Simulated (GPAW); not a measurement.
## PtS in GPAW: convergence with k mesh

Input of the first run (k mesh 2 × 2 × 2); the others differ in this setting and in those tied to it:

run.py

```python
from ase.dft.bandgap import bandgap
from ase.io import read, write
from ase.units import GPa
from gpaw import GPAW, PW

atoms = read('PtS.xyz')

calc = GPAW(mode=PW(600),
            xc='LDA',
            kpts={'size': (2, 2, 2), 'gamma': True},
            occupations={'name': 'fermi-dirac', 'width': 0.05},
            nbands=22,
            convergence={'density': 1e-05, 'energy': 1e-05},
            maxiter=100,
            txt='gpaw.txt')
atoms.calc = calc
energy = atoms.get_potential_energy()
forces = atoms.get_forces()
stress = atoms.get_stress()
calc.write('gs.gpw')
write('result.traj', atoms)
print(f'Energy: {energy:.6f} eV')
print('Forces (eV/A):')
print(forces.round(4))
print('Stress (GPa):', (stress / GPa).round(3))
print('Fermi level:', round(calc.get_fermi_level(), 4), 'eV')
print(f'Gap: {bandgap(calc)[0]:.4f} eV, direct: {bandgap(calc, direct=True)[0]:.4f} eV')
```

The input PtS.xyz:

```xyz
2
Lattice="0.0000000000 2.6675501800 2.6675501800 2.6675501800 0.0000000000 2.6675501800 2.6675501800 2.6675501800 0.0000000000" Properties=species:S:1:pos:R:3 pbc="T T T"
Pt     2.6675501800      2.6675501800      2.6675501800
S      0.0000000000      0.0000000000      0.0000000000
```

Potentials or basis: the program's PAW data sets (release 1.2.1) made for this functional, pw.

Launch:

```sh
$ OMP_NUM_THREADS=1 python run.py
```

The cell comes from a database or a generator and needn't be the stable form of this composition.

Hardware: 1 thread of Intel(R) Xeon(R) 6975P-C (Granite Rapids) (shared host).

```
      k mesh  energy less the tightest run, at zero smearing (meV/atom)  pressure (GPa)  SCF cycles  CPU time (s)  peak memory (GiB)
   2 × 2 × 2                                                    -112.09          -27.55          10             3               0.14
   3 × 3 × 3                                                    -106.47          -23.33           9           3.2               0.15
   4 × 4 × 4                                                      94.74          -23.12           9           4.5               0.15
   5 × 5 × 5                                                      55.89          -23.60          10           5.1               0.15
   6 × 6 × 6                                                       6.29          -23.55           9           6.6               0.15
   7 × 7 × 7                                                      -8.66          -24.25           9           7.7               0.16
   8 × 8 × 8                                                      -7.19          -24.28           9            10               0.16
   9 × 9 × 9                                                      -2.60          -23.92           9            11               0.16
12 × 12 × 12                                                       0.00          -23.94           9            23               0.19
```

Against the tightest run, the pressure stays within 0.1 GPa from 9 × 9 × 9 on. Not settled before the last step: the energy (to 1 meV/atom). Meshes of other sizes hit other points, so gaps and Fermi surfaces needn't settle smoothly. The tightest run that finished is the yardstick and may itself not be fully converged.

Caveat, for the tightest run too: so large a pressure means that the cell lies far from this level's equilibrium, or that cutoff or potentials fall short. Spin-orbit coupling is left out, which matters for the levels of Pt.
